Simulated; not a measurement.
## Bi: pressure and energy change per atom as volume scale varies

Results calculated with an electronic-structure code, not measured. Plane-wave DFT, scalar-relativistic PAW made under PBE with cores redone for the functional, no dispersion; the given relaxed cell is scaled uniformly, energy at zero smearing counts from the unscaled cell, pressure at the given Fermi-Dirac smearing is positive in compression.

The cell before it is scaled or strained (space group Pm-3m, No. 221):
```
Bi
1.0
      3.3088     0.0000     0.0000
      0.0000     3.3088     0.0000
      0.0000     0.0000     3.3088
Bi
1
Direct
  0.00000 0.00000 0.00000
```

Settings of every row: spin polarised no; functional RPBE; wave cutoff 420 eV; smearing width 0.1 eV; k mesh 11x11x11.

Atom starting moment: 0 on all atoms.

Limits: no spin-orbit coupling, which can matter with elements this heavy; the cell comes from a prototype or a list of computed structures and needn't be the stable phase.

```csv
row,volume scale,V (Å³/atom),pressure (GPa),energy change per atom (meV)
1,0.88,31.878,7.37,88.19
2,0.92,33.327,4.36,36.17
3,0.96,34.776,1.97,8.46
4,1.04,37.674,?,?
5,1.08,39.123,-2.62,25.82
6,1.12,40.572,-3.57,54.46
```

Question: what pressure and energy change per atom should row 4 give?

Worked fit of pressure. Take u = (V_r/V)^(2/3) − 1 with V_r = 34.776 Å³ an atom, which is twice the finite (Eulerian) strain; such expansions in the strain, on which the Birch-Murnaghan equation of state is built, carry the rest volume and the bulk modulus. The shown rows have u = 0.05972, 0.02878, 0, -0.07552, -0.09766. Least squares give pressure = 1.974 + 77.39 × u + 213.5 × u² GPa; a straight line predicts inner rows, each left out in turn, worse (root mean square 0.56 against 0.037 GPa). The rows lie off it by 0.01, -0.02, 0.00, 0.03, -0.02. The pressure vanishes at u = -0.0276, or V = 36.27 Å³ an atom, and there the bulk modulus at fixed shape and fractions is B = −V dP/dV = (2/3)(1 + u) dP/du = 42.5 GPa. The withheld row has u = -0.05196, so the fit gives 1.974 + 77.39 × (-0.05196) + 213.5 × (-0.05196)² = -1.47 GPa.

The calculation gave -1.43 GPa. The fit lies 0.04 GPa (2.8 % of the value, 0.37 % of the column's range) below it; its largest miss of a shown row is 0.03 GPa.

Worked fit of energy change per atom. Take u = (V_r/V)^(2/3) − 1 with V_r = 34.776 Å³ an atom, which is twice the finite (Eulerian) strain; such expansions in the strain, on which the Birch-Murnaghan equation of state is built, carry the rest volume and the bulk modulus. The shown rows have u = 0.05972, 0.02878, 0, -0.07552, -0.09766. Least squares give energy change per atom = 8.509 + 644.97 × u + 11467.7 × u² meV; a straight line predicts inner rows, each left out in turn, worse (root mean square 30 against 0.71 meV). The rows lie off it by 0.26, -0.40, -0.05, 0.62, -0.43 (root mean square 0.4 meV). The withheld row has u = -0.05196, so the fit gives 8.509 + 644.97 × (-0.05196) + 11467.7 × (-0.05196)² = 5.96 meV.

The calculation gave 6.83 meV. The fit lies 0.87 meV (13 % of the value, 1.1 % of the column's range) below it; its largest miss of a shown row is 0.62 meV.

Timing: 7 timed runs behind this (RPBE equation of state) took 0.65 to 0.98 s of wall time each (median 0.73 s), on 2 threads (processor not recorded). The program was a development build.
